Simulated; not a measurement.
All numbers below come from an electronic-structure code, DFT PBE, scalar-relativistic, plane waves, PAW. Cutoff 420 eV, Γ-centred meshes of about 0.25 Å⁻¹ or finer for metals and 0.3 Å⁻¹ for insulators (2π included), Gaussian smearing. No spin polarisation.

These are static total energies at zero pressure.

Two forms of BaHfO₃ were relaxed alike.

A.

```
CELL_PARAMETERS angstrom
4.20613 0.00000 0.00000
0.00000 4.20613 0.00000
0.00000 0.00000 4.20613
ATOMIC_POSITIONS crystal
Ba 0.50000 0.50000 0.50000
Hf 0.00000 0.00000 0.00000
O 0.00000 0.00000 0.50000
O 0.50000 0.00000 0.00000
O 0.00000 0.50000 0.00000
```

B.

```
CELL_PARAMETERS angstrom
5.97974 0.00000 0.00000
-2.98987 5.17861 0.00000
0.00000 0.00000 5.53852
ATOMIC_POSITIONS crystal
Ba 0.66667 0.33333 0.25000
Ba 0.33333 0.66667 0.75000
Hf 0.00000 0.00000 0.50000
Hf 0.00000 0.00000 0.00000
O 0.84705 0.15296 0.75000
O 0.15296 0.30591 0.25000
O 0.84705 0.69409 0.75000
O 0.15296 0.84705 0.25000
O 0.69409 0.84705 0.25000
O 0.30591 0.15296 0.75000
```

Question: Which would you expect to be lower, and how large is the difference?

Answer: A is lower, by 0.35 eV/atom. A has the cubic perovskite type, space group Pm-3m (No. 221), 14.9 Å³/atom and a gap of 3.62 eV on its mesh; B has the hexagonal perovskite (2H) type, space group P6_3/mmc (No. 194), 17.2 Å³/atom and a gap of 3.03 eV. Counting O atoms around Ba and Hf (those within 1.25 times the shortest such distance or 1.15 times the sum of covalent radii, 1.27 where that leaves under three; a plus sign parts nearer from farther groups), A has Ba 12, Hf 6 and B has Ba 6+6, Hf 6. The denser one is the lower, and pressure would at first widen the difference. In A, Ba is surrounded by 12 O at 2.97 Å and 8 Hf at 3.64 Å; Hf has 6 O at 2.10 Å and 8 Ba at 3.64 Å; O is surrounded by 2 Hf at 2.10 Å, 4 Ba at 2.97 Å and 8 O at 2.97 Å. In B, Ba is surrounded by 6 O at 2.99 Å, 6 O at 3.34 Å and 6 Hf at 3.72 Å; Hf has 6 O at 2.10 Å, 2 Hf at 2.77 Å and 6 Ba at 3.72 Å; O is surrounded by 2 Hf at 2.10 Å, 2 O at 2.74 Å, 2 Ba at 2.99 Å, 6 O at 3.19–3.24 Å and 2 Ba at 3.34 Å. Both come from trial cells of a structure search.

Spin–orbit coupling, which can matter for Hf, is left out. Kohn–Sham gaps at this level usually fall short of measured ones. With atoms moved at random, A came back. B had no clear such test and can be a saddle point.

Wall-clock times, where recorded: PBE cell relaxation (2 runs, 5 to 10 atoms), 14 to 71 s each on one thread; PBE phonon run, 3.2 min on 3 threads. They ran on Intel Xeon Platinum 8259CL (Skylake/Cascade Lake). Launch command of the longest: `dft run input.yaml --threads 3 --pin off --max-ram 7680MiB --backend cpu --events-out ev --progress --plain --runs-dir out`. Each time covers all that its run computed. The hosts were shared, so the times are rough. The program was a development build.
